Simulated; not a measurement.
# YbO (rocksalt): equation of state

One table from this session's results is given with a row withheld; the runs are named, their logs left out.

Computed with an electronic-structure code (DFT r²SCAN, scalar-relativistic, plane waves, PAW, unless a step's input says otherwise).

3 further runs of the same task are left out: 1 that didn't finish, 2 set aside as unsound or not needed.

## The structure to begin with

Symmetry: Fm-3m, No. 225, cubic system. The conventional cell has a = 4.771 Å, b = 4.771 Å, c = 4.771 Å, α = 90.00°, β = 90.00°, γ = 90.00°. Yb (site symmetry m-3m) has 6 O at 2.39 Å as nearest neighbours. Around O (site symmetry m-3m) lie 6 Yb at 2.39 Å.

Structure file:

```cif
data_structure
_symmetry_space_group_name_H-M 'Fm-3m'
_symmetry_Int_Tables_number 225
_cell_length_a 4.7707
_cell_length_b 4.7707
_cell_length_c 4.7707
_cell_angle_alpha 90.000
_cell_angle_beta 90.000
_cell_angle_gamma 90.000
_cell_volume 108.58
loop_
_atom_site_label
_atom_site_type_symbol
_atom_site_symmetry_multiplicity
_atom_site_Wyckoff_symbol
_atom_site_fract_x
_atom_site_fract_y
_atom_site_fract_z
_atom_site_occupancy
Yb1 Yb 4 b 0.50000 0.00000 0.00000 1
O1 O 4 a 0.00000 0.00000 0.00000 1
```

This cell comes from an earlier session at r²SCAN: 13.573 Å³/atom at 0.01 GPa, on a 12×12×12 mesh.

Volume factors to run: 0.980, 1.020, 0.960, 1.040, 1.070.

Set-up of the first run:

input.yaml reads:

```yaml
crystal:
  lattice:
    - [0.0, 2.3693469877, 2.3693469877]
    - [2.3693469877, 0.0, 2.3693469877]
    - [2.3693469877, 2.3693469877, 0.0]
  atoms:
    - { symbol: Yb, position: [0.5, 0.5, 0.5] }
    - { symbol: O, position: [0.0, 0.0, 0.0] }
basis:
  ecutwfc: 500
  ecutrho_ratio: 4
kpoints:
  mp_grid: { grid: [12, 12, 12] }
hamiltonian:
  xc: r2scan
scf:
  occupations: { method: gaussian, width: 0.05 }
output:
  forces: true
  stress: true
  eigenvalues: true
```

The run is started by

```sh
$ dft run input.yaml --threads 2 --pin off --max-ram 2662MiB --backend cpu --events-out ev --progress --plain --runs-dir out
```

Steps of the session up to this table: Volume × 0.980; At 1.020 of the relaxed volume; Volume × 0.960; Scaling the volume by 1.040; At 1.070 of the relaxed volume.

One table of the session follows, with a row left open; its other results are not shown here.

It belongs to the step «Energy and pressure against volume». 

```
volume (Å³/atom)  energy (meV/atom)  pressure (GPa)
          13.030               9.70            5.93
          13.301                  ?               ?
          13.573               0.00            0.01
          13.844               2.11           -2.45
          14.115               8.14           -4.66
          14.523              23.71           -7.52
```

**Question.** Estimate the row for volume (Å³/atom) = 13.301.

Worked estimate for «energy (meV/atom)». A straight line through the neighbours (13.030, 9.70) and (13.573, 0.00) gives 9.70 + (0.00 − 9.70) × (13.301 − 13.030) / (13.573 − 13.030) = 4.86; a parabola fitted to 3 rows on both sides gives 2.54.

**Answer.** energy (meV/atom): 2.35; pressure (GPa): 2.80. In «energy (meV/atom)» the line misses by +2.51 and the parabola by +0.19.

Run times: 6 of the runs behind this (r2SCAN single point; inputs of 2 atoms) needed 3.8 to 18 s of wall time each (median 4.6 s), on 2 threads of Arm Neoverse V1. The hosts were shared, and the program was a development build.
